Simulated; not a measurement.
Forms of La2HfO2: one energy to predict

All numbers below come from DFT PBE, scalar-relativistic, plane waves, PAW. All cells share a 420 eV cutoff and Γ-centred k meshes spaced at most about 0.3 Å⁻¹ (about 0.25 or finer for metals, 2π included). No spin polarisation.

All energies are static (0 K, no zero-point motion). Rows are sorted by volume; energies count from the lowest form computed. Coordination counts O atoms around Hf and La (those within 1.25 times the shortest such distance or 1.15 times the sum of covalent radii; a plus sign parts nearer from farther groups; the shortest distance is added where it is long for a bond). The table shows 5 of 7 forms computed.

```tsv
row	form	source	atoms	coordination	V (Å³/atom)	gap on mesh (eV)	ΔE (meV/atom)
1	Cmmm	invented	5	La 4, Hf 2	22.9	0	0
2	P-3m1	invented	5	La 3+1, Hf 6 from 4.4 Å	24.2	0	?
3	I4/mmm	invented	5	La 4, Hf 2	24.5	0	216
4	P-3m1	invented	5	La 3, Hf 2	25.1	0	49
5	P-6m2	invented	5	La 3, Hf 2	25.2	0	64
```

The cell of row 2:

```cif
data_structure
_symmetry_space_group_name_H-M 'P-3m1'
_symmetry_Int_Tables_number 164
_cell_length_a 3.8183
_cell_length_b 3.8183
_cell_length_c 9.6018
_cell_angle_alpha 90.000
_cell_angle_beta 90.000
_cell_angle_gamma 120.000
_cell_volume 121.23
loop_
_atom_site_label
_atom_site_type_symbol
_atom_site_symmetry_multiplicity
_atom_site_Wyckoff_symbol
_atom_site_fract_x
_atom_site_fract_y
_atom_site_fract_z
_atom_site_occupancy
La1 La 2 d 0.66667 0.33333 0.32694 1
Hf1 Hf 1 a 0.00000 0.00000 0.00000 1
O1 O 2 d 0.66667 0.33333 0.59808 1
```

Question: Estimate the missing energy, and say where the row ranks.

Answer: 261 meV/atom, which puts it above row 3, the highest in the table. Counting O atoms around Hf and La, row 2 has La 3+1, Hf 6 from 4.4 Å and the lowest form (row 1) has La 4, Hf 2.

An observed structure of this formula, if there is one, may be missing.

These runs have no spin–orbit coupling, which can matter for Hf. Cells relaxed within their symmetry can be saddle points. Some types were kept out of the candidates beforehand, so the set may lack a known form.
